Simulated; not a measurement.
## Infrared modes and screening in CaTiO3 (cubic perovskite sites, Pm-3m)

Perturbation theory with PBEsol on the PBEsol cell, ground state and force constants on a 6×6×6 mesh. Values at 0 K without nuclear motion; spin polarisation is off, and the phase may be a hypothetical one.

The symmetry is Pm-3m (No. 221, cubic); a = 3.841 Å in the conventional setting, 11.33 Å³ an atom. Around Ca lie 12 O at 2.72 Å; around Ti lie 6 O at 1.92 Å; around O lie 2 Ti at 1.92 Å and 4 Ca at 2.72 Å.

```
Ca Ti O
1.0
     3.84103    0.00000    0.00000
     0.00000    3.84103    0.00000
     0.00000    0.00000    3.84103
Ca Ti O
1 1 3
Cartesian
  0.0000 0.0000 0.0000
  1.9205 1.9205 1.9205
  1.9205 0.0000 1.9205
  1.9205 1.9205 0.0000
  0.0000 1.9205 1.9205
```

Optical modes without the longitudinal term (negative means imaginary):

| ω (cm⁻¹) | degeneracy | IR intensity, summed over the level ((D/Å)²/amu) |
| --- | --- | --- |
| -145 | 3 | 147.63 |
| 147 | 3 | 0.00 |
| 171 | 3 | 40.50 |
| 586 | 3 | 77.53 |

One optical level at Γ is imaginary (145i cm⁻¹, printed negative), so this structure is unstable at this level. Of the real levels 2 are infrared active, the strongest at 586 cm⁻¹.

ε∞: 6.27 in all directions. Born charges, averaged over directions: Ca +2.58, Ti +7.22, O -3.27 e. The program notes that the ground state's band table doesn't vouch for all the bands that the response reads.

For comparison, on the r2SCAN cell the mean ε∞ is 5.58 with r2SCAN (ground state on 6×6×6; least gap 2.32 eV).

Timing: 7 timed runs behind this needed 1.5 to 28 s of wall time each (median 4.8 s), on 2 threads of AMD EPYC 7R13 (Zen 3), plus one NVIDIA H100 GPU for 2 of the runs. Among them: PBE band structure (5 atoms), 1.5 s on 2 threads; PBEsol phonon run, 10 s on one NVIDIA H100 GPU, with 2 threads. The times give a sense of scale, and aren't a controlled comparison. The hosts were shared, and the program was a development build.
